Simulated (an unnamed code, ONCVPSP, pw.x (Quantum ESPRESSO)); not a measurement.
**pw.x on sc P: one setting changed**

Potential: optimised norm-conserving Vanderbilt (ONCV), ONCVPSP 4.0.1.1 (patched build), PBE; core [Ne], reference 3s2 3p2; waves: 3s: rc 1.35 bohr, ncon 3, nbas 7, qcut 5.3 1/bohr, 1 projector; 3p: rc 1.70 bohr, ncon 5, nbas 9, qcut 4.1 1/bohr, 1 projector; d scattering state at 0.03 Ha: rc 1.35 bohr, ncon 3, nbas 8, qcut 6 1/bohr, 1 projector; local part: polynomial inside 1.20 bohr (lpopt 3, dvloc0 1 Ha); core correction: polynomial model core, fcfact 0.6.

The reference run (k-mesh 13³, cutoffs 50/200 Ry, Fermi–Dirac 0.01 Ry, mixing_beta 0.4, conv_thr 1e-9, no spin) gives -0.52 GPa at 14.621 Å³/atom, where all-electron LAPW gives 0.27 GPa. This run, with its own iteration cap, changes input_dft to sla+noc, a wrong or extreme entry chosen on purpose.

```
&control
  calculation='scf', prefix='x', pseudo_dir='./', outdir='./tmp', tstress=.true., disk_io='none'
/
&system
  ibrav=0, nat=1, ntyp=1, ecutwfc=50, ecutrho=200, nbnd=9,
  occupations='smearing', smearing='fd', degauss=0.01, input_dft='sla+noc'
/
&electrons
  conv_thr=1e-09, mixing_beta=0.4, electron_maxstep=70
/
ATOMIC_SPECIES
P 1.0 P.UPF
CELL_PARAMETERS angstrom
  2.44526365 0.00000000 0.00000000
  0.00000000 2.44526365 0.00000000
  0.00000000 0.00000000 2.44526365
ATOMIC_POSITIONS crystal
P 0.0000 0.0000 0.0000
K_POINTS automatic
13 13 13 0 0 0
```

```bash
pw.x < P.scf.in > P.scf.out
```

Task: How does the run end?

Result: It converges in 7 iterations; the free energy moves by +13.76 eV/atom and the pressure by +3.90 GPa. The functional is no longer that of the file, so the result is not meaningful.

```
Exchange-correlation= SLA+NOC
     Message from routine setup:
     using ibrav=0 with symmetry is DISCOURAGED, use correct ibrav instead
     lattice parameter (alat)  =       4.6209  a.u.
     unit-cell volume          =      98.6674 (a.u.)^3
     number of electrons       =         5.00
     number of Kohn-Sham states=            9
     kinetic-energy cutoff     =      50.0000  Ry
     charge density cutoff     =     200.0000  Ry
     scf convergence threshold =      1.0E-09
     Exchange-correlation= SLA+NOC
     number of k points=    84  Fermi-Dirac smearing, width (Ry)=  0.0100
     iteration #  1     ecut=    50.00 Ry     beta= 0.40
     total energy              =     -16.45139519 Ry
     estimated scf accuracy    <       0.04880613 Ry
     iteration #  2     ecut=    50.00 Ry     beta= 0.40
     total energy              =     -16.44643386 Ry
     estimated scf accuracy    <       0.01139418 Ry
     iteration #  3     ecut=    50.00 Ry     beta= 0.40
     total energy              =     -16.44776876 Ry
     estimated scf accuracy    <       0.00007955 Ry
     iteration #  4     ecut=    50.00 Ry     beta= 0.40
     total energy              =     -16.44778433 Ry
     estimated scf accuracy    <       0.00000101 Ry
     iteration #  5     ecut=    50.00 Ry     beta= 0.40
     total energy              =     -16.44778439 Ry
     estimated scf accuracy    <       0.00000005 Ry
     iteration #  6     ecut=    50.00 Ry     beta= 0.40
     total energy              =     -16.44778440 Ry
     estimated scf accuracy    <          1.0E-09 Ry
     iteration #  7     ecut=    50.00 Ry     beta= 0.40
     the Fermi energy is    12.3930 ev
!    total energy              =     -16.44778440 Ry
     estimated scf accuracy    <          2.7E-11 Ry
     smearing contrib. (-TS)   =      -0.00128389 Ry
     The total energy is F=E-TS. E is the sum of the following terms:
     one-electron contribution =       5.35144153 Ry
     hartree contribution      =       0.41416262 Ry
     xc contribution           =      -6.86168250 Ry
     ewald contribution        =     -15.35042215 Ry
     convergence has been achieved in   7 iterations
          total   stress  (Ry/bohr**3)                   (kbar)     P=       33.75
     Message from routine punch:
     Nothing written, as per user request (disk_io='none')
```

The run took about 8.5 s on one core of a shared host (Neoverse-N1, 64 threads, 124 GiB, load 59).

Quantum ESPRESSO was version 7.5.
